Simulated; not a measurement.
A crystal relaxed with r2SCAN in a PAW code has space group P-4m2 (No. 115) and a = 4.648 Å, c = 6.549 Å.

| atom | site | x | y | z |
| --- | --- | --- | --- | --- |
| Cd | 1a | 0.0000 | 0.0000 | 0.0000 |
| Te | 2g | 0.0000 | 0.5000 | 0.2489 |
| Xx | 1c | 0.5000 | 0.5000 | 0.5000 |

With r2SCAN the gap is 0.28 eV and direct, at Γ. The HSE06 gap is direct at Γ: 0.66 eV. Meshes: r2SCAN 6×6×4, HSE06 4×4×4.

Question: Which element is Xx?
A. Zn
B. Hg
C. Mg

Answer: B. Xx is Hg: CdHgTe2 as one 4-atom ordering (P-4m2) on the zincblende lattice. Around Cd lie 4 Te at 2.84 Å; around Te lie 2 Cd at 2.84 Å and 2 Hg at 2.85 Å; around Hg lie 4 Te at 2.85 Å.

Values at 0 K without nuclear motion; spin polarisation is off, and the phase may be a hypothetical one.

Spin-orbit coupling is left out; in compounds of Pb, Bi, Tl or Hg it can lower a gap by up to about 1 eV, split its edges or invert the bands.

The meshes of the hybrids are coarse, so their gaps aren't converged to the digits shown.

Run times: 5 timed runs behind this (inputs of 4 atoms) needed 21 s to 5.1 min of wall time each (median 43 s), on 2 threads of Intel Xeon Platinum 8259CL (Skylake/Cascade Lake). The hosts were shared with other jobs. The program was a development build.
